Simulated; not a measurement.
Method: DFT PBE, scalar-relativistic, plane waves, PAW. Settings: cutoff 420 eV, Γ-centred meshes spaced at most about 0.3 Å⁻¹, and about 0.25 Å⁻¹ or finer for metals (2π included), Gaussian smearing. No spin polarisation.

All energies are static (0 K, no zero-point motion).

Two forms of BiSe4 were relaxed alike.

A.

```yaml
crystal:
  lattice:
    - [2.09982, 1.21233, 8.50833]
    - [-2.09982, 1.21233, 8.50833]
    - [0.00000, -2.42467, 8.50833]
  atoms:
    - { symbol: Bi, position: [0.00000, 0.00000, 0.00000] }
    - { symbol: Se, position: [0.59938, 0.59938, 0.59938] }
    - { symbol: Se, position: [0.40062, 0.40062, 0.40062] }
    - { symbol: Se, position: [0.18959, 0.18959, 0.18959] }
    - { symbol: Se, position: [0.81041, 0.81041, 0.81041] }
```

B.

```yaml
crystal:
  lattice:
    - [2.07209, 1.19632, 19.19730]
    - [-2.07209, 1.19632, 19.19730]
    - [0.00000, -2.39265, 19.19730]
  atoms:
    - { symbol: Bi, position: [0.29920, 0.29920, 0.29920] }
    - { symbol: Bi, position: [0.70080, 0.70080, 0.70080] }
    - { symbol: Se, position: [0.60498, 0.60498, 0.60498] }
    - { symbol: Se, position: [0.39502, 0.39502, 0.39502] }
    - { symbol: Se, position: [0.00000, 0.00000, 0.00000] }
    - { symbol: Se, position: [0.80475, 0.80475, 0.80475] }
    - { symbol: Se, position: [0.50000, 0.50000, 0.50000] }
    - { symbol: Se, position: [0.19525, 0.19525, 0.19525] }
    - { symbol: Se, position: [0.88236, 0.88236, 0.88236] }
    - { symbol: Se, position: [0.11764, 0.11764, 0.11764] }
```

Question: Which is lower in energy, and by how much?

Answer: B is lower, by 29 meV/atom. A has space group R-3m (No. 166), 26.0 Å³/atom and no gap on its mesh; B has space group R-3m (No. 166), 28.6 Å³/atom and no gap. Counting Se atoms around Bi (those within 1.25 times the shortest such distance or 1.15 times the sum of covalent radii, 1.27 where that leaves under three), A and B both have Bi 6. Both come from invented guesses. The lowest form computed isn't among them: it has space group P4/mcc (No. 124), 28.4 Å³/atom and lies 31 meV/atom below the best shown.

For metals, differences of a few meV/atom aren't resolved. Weakly bound directions are ill-defined at this level, which has no dispersion term (R-3m at 26.0 Å³/atom, R-3m at 28.6 Å³/atom), and this can change margins and order among such cells. Spin–orbit coupling, which can matter for Bi, is left out. In R-3m at 26.0 Å³/atom an odd number of electrons in the primitive cell allows no gap without spin; a larger cell or a magnetic state could open one. Cells relaxed within their symmetry can be saddle points. Some candidate types were left out of the draw beforehand, so a known form may be missing.
